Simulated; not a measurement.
Theory: DFT PBE, scalar-relativistic, plane waves, PAW. All cells share a 420 eV cutoff and Γ-centred k meshes spaced about 0.3 Å⁻¹ or finer (0.25 for metals, 2π included). No spin polarisation.

All energies are static (0 K, no zero-point motion).

Compare these two cells of MgZrH₄, each relaxed at this level.

1.

```xyz
6
Lattice="3.3058 0.0000 0.0000 0.0000 3.3058 0.0000 0.0000 0.0000 4.9077" Properties=species:S:1:pos:R:3 pbc="T T T"
Mg    0.0000    0.0000    0.0000
Zr    1.6529    1.6529    2.4538
H     1.6529    0.0000    1.2159
H     1.6529    0.0000    3.6918
H     0.0000    1.6529    1.2159
H     0.0000    1.6529    3.6918
```

2.

```xyz
6
Lattice="3.3463 0.0000 0.0000 -1.6731 2.8979 0.0000 0.0000 0.0000 5.8890" Properties=species:S:1:pos:R:3 pbc="T T T"
Mg    0.0000    0.0000    1.5458
Zr    1.6731    0.9660    4.2885
H     0.0000    0.0000    3.4698
H     0.0000    1.9320    4.7889
H     1.6731    0.9660    2.2191
H     0.0000    0.0000    5.4567
```

Task: Which form is favoured at zero pressure, and by what margin per atom?

Result: Cell 1 is lower, by 179 meV/atom. Cell 1 has space group P4/mmm (No. 123), 8.9 Å³/atom and no gap on its mesh; cell 2 has space group P3m1 (No. 156), 9.5 Å³/atom and no gap. Counting H atoms around Mg and Zr (those within 1.25 times the shortest such distance or 1.15 times the sum of covalent radii), cell 1 has Mg 8, Zr 8 and cell 2 has Mg 5, Zr 10. The denser one is the lower, and pressure would at first widen the difference. In cell 1, Mg is surrounded by 8 H at 2.05 Å, 4 Mg at 3.31 Å and 8 Zr at 3.39 Å; around Zr lie 8 H at 2.07 Å, 4 Zr at 3.31 Å and 8 Mg at 3.39 Å; H is surrounded by 2 Mg at 2.05 Å, 2 Zr at 2.07 Å and 6 H at 2.34–2.48 Å. In cell 2, Mg is surrounded by 5 H at 1.92–2.05 Å, 3 H at 3.28 Å, 6 Mg at 3.35 Å and 3 Zr at 3.35 Å; Zr is surrounded by 7 H at 2.00–2.10 Å, 3 H at 2.26 Å, 6 Zr at 3.35 Å and 3 Mg at 3.35 Å; H on its first site has 1 Mg at 1.92 Å, 1 H at 1.99 Å, 3 Zr at 2.10 Å and 6 H at 2.30–2.34 Å; 3 more sites not described. Both come from trial cells of a structure search.

With hydrogen, zero-point motion can shift such differences by 10 meV/atom or more. Trial moments fell under 0.15 μB along the way in P4/mmm and P3m1; another start might hold them. With atoms moved at random, cell 1 came back. Cell 2 had no clear such test and can be a saddle point.

Wall time of the runs, where recorded: PBE single point (2 runs, 6 atoms), 3.5 to 5.6 s each on one thread; PBE cell relaxation (2 runs, 6 atoms), 16 to 46 s each on one thread; PBE phonon run, 98 s on 3 threads. They ran on Intel Xeon 6975P-C (Granite Rapids). Launch command of the longest: `dft run input.yaml --threads 3 --pin off --max-ram 7680MiB --backend cpu --events-out ev --progress --plain --runs-dir out`. The times give a sense of scale, and aren't a controlled comparison. The hosts were shared with other jobs. The program was a development build.
